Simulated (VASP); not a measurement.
# TiS (P-6m2) in VASP: notebook, part 2 of 2

VASP 6.6.1. The steps go on from the part before.

## 4. Single point, r2SCAN, collinear spin, ferromagnetic start

The input, INCAR:

```
ALGO = Normal ; EDIFF = 1E-7
ENCUT = 520 ; ISIF = 2
ISMEAR = 0 ; ISPIN = 2
LASPH = T ; LCHARG = F
LMAXMIX = 4 ; LMIXTAU = T
LORBIT = 11 ; LREAL = F
LWAVE = F ; MAGMOM = 1 0
METAGGA = R2SCAN ; NELM = 80
NUPDOWN = 4 ; PREC = Accurate
SIGMA = 0.05
```

The input, KPOINTS:

```
k-points
0
Gamma
  6 6 5
```

The input, POSCAR:

```
TiS
1.0
    3.6086577700      0.0000000000      0.0000000000
   -1.8043288800      3.1251893000      0.0000000000
    0.0000000000      0.0000000000      3.5218711900
Ti S
1 1
Direct
    0.0000000000      0.0000000000      0.0000000000
    0.6666666667      0.3333333333      0.5000000000
```

Potentials or basis: VASP PAW PBE potentials, release 64 (Ti_sv, S).

Command:

```console
> cat potpaw_PBE.64/Ti_sv/POTCAR potpaw_PBE.64/S/POTCAR > POTCAR
> mpirun -np 1 vasp_std > vasp.out
```

OUTCAR:

```text
EDIFF = 1E-7
   ENCUT = 520
   ISIF = 2
   ISMEAR = 0
   ISPIN = 2
   LASPH = T
   LORBIT = 11
   LREAL = F
   METAGGA = R2SCAN
   NELM = 80
   NUPDOWN = 4
   PREC = Accurate

 ion  position               nearest neighbor table
   1  0.000  0.000  0.000-   2 2.73   2 2.73   2 2.73   2 2.73   2 2.73   2 2.73
   2  0.667  0.333  0.500-   1 2.73   1 2.73   1 2.73   1 2.73   1 2.73   1 2.73

  LATTYP: Found a hexagonal cell.
 ALAT       =     3.6086577700
 C/A-ratio  =     0.9759504543

  Lattice vectors:

 A1 = (   3.6086577700,   0.0000000000,   0.0000000000)
 A2 = (  -1.8043288800,   3.1251893000,   0.0000000000)
 A3 = (   0.0000000000,   0.0000000000,   3.5218711900)

Analysis of symmetry for initial positions (statically):
=====================================================================
 Subroutine PRICEL returns:
 Original cell was already a primitive cell.

 Routine SETGRP: Setting up the symmetry group for a
 hexagonal supercell.
[... 897 lines left out ...]
      8       2.4542      1.00000
      9       9.2844      0.00000
     10      11.4620      0.00000
     11      11.5874      0.00000
     12      12.0925      0.00000
     13      12.2336      0.00000
     14      12.4487      0.00000

------------------------ aborting loop because EDIFF is reached ----------------------------------------

  FORCE on cell =-STRESS in cart. coord.  units (eV):
  Direction    XX          YY          ZZ          XY          YZ          ZX
  --------------------------------------------------------------------------------------
  -------------------------------------------------------------------------------------
  Total       -0.9404136     -0.9404136      1.4453411     -0.0000000      0.0000000      0.0000000
  in kB      -37.9344663    -37.9344662     58.3022654     -0.0000001      0.0000000      0.0000000
  external PRESSURE =      -5.8555557 kB  Pullay stress =       0.0000000 kB

 VOLUME and BASIS-vectors are now :
 -----------------------------------------------------------------------------
  energy-cutoff  :      520.00
  volume of cell :       39.72
      direct lattice vectors                 reciprocal lattice vectors
     3.608657770  0.000000000  0.000000000     0.277111343  0.159990308  0.000000000
    -1.804328880  3.125189300  0.000000000     0.000000000  0.319980617  0.000000000
     0.000000000  0.000000000  3.521871190     0.000000000  0.000000000  0.283939970

 POSITION                                       TOTAL-FORCE (eV/Angst)
 -----------------------------------------------------------------------------------
      0.00000      0.00000      0.00000         0.000000     -0.000000      0.000000
      1.80433      1.04173      1.76094        -0.000000      0.000000      0.000000
 -----------------------------------------------------------------------------------
    total drift:                               -0.000000      0.000000     -0.000000

  FREE ENERGIE OF THE ION-ELECTRON SYSTEM (eV)
  ---------------------------------------------------
  free  energy   TOTEN  =       -18.7625760468 eV

  energy  without entropy=      -18.7582192700  energy(sigma->0) =      -18.76039766

 total charge

# of ion       s       p       d       tot
------------------------------------------
    1        2.097   6.027   2.168  10.292
    2        1.366   2.205   0.000   3.571
--------------------------------------------------
tot          3.463   8.233   2.168  13.863

 magnetization (x)

# of ion       s       p       d       tot
------------------------------------------
    1        0.036   0.039   2.030   2.105
    2        0.047   0.554   0.000   0.601
--------------------------------------------------
tot          0.083   0.593   2.030   2.706
```

Hardware: 1 thread of Intel Xeon 6975P-C (Granite Rapids), shared host.

What came out:

```
Free energy                                           : -18.7626 eV
Pressure                                              : -0.6 GPa
Net moment                                            : 4.00 μB per cell
Site moments                                          : Ti +2.10; S +0.60 μB
Valence electrons inside the program's atomic spheres : Ti 10.29; S 3.57
```

Stress tensor (GPa, compression positive):
```
-3.79  0.00  0.00
 0.00 -3.79  0.00
 0.00  0.00  5.83
```

Caveat: the moment is held away from its start; the PAW data sets were made with another functional, which shifts forces and pressure a little; the total moment is fixed, so each spin has its own Fermi level.

## 5. Overview

```csv
spin,fixed moment (μB),gap on the mesh (eV),pressure (GPa),moment (μB)
"collinear, zero start",-,none,-22.8,0.00
"collinear, random start",-,none,-22.8,0.00
"collinear, ferromagnetic start",4,-,-0.6,4.00
```

Alike in all rows: task single point; level r2SCAN; potentials or basis VASP PAW PBE potentials, release 64 (Ti_sv, S); cell as given; k mesh 6 × 6 × 5; cutoff (eV) 520; smearing gaussian 0.05 eV.

Caveats: so large a pressure means that the cell lies far from this level's equilibrium, or that cutoff or potentials fall short (some runs); the potentials were made for another functional, which shifts forces and pressure (some runs); the moment is held away from its start (some runs); the PAW data sets were made with another functional, which shifts forces and pressure a little (some runs); the total moment is fixed, so each spin has its own Fermi level (some runs).

Absolute energies hang on the potentials; compare differences alone.
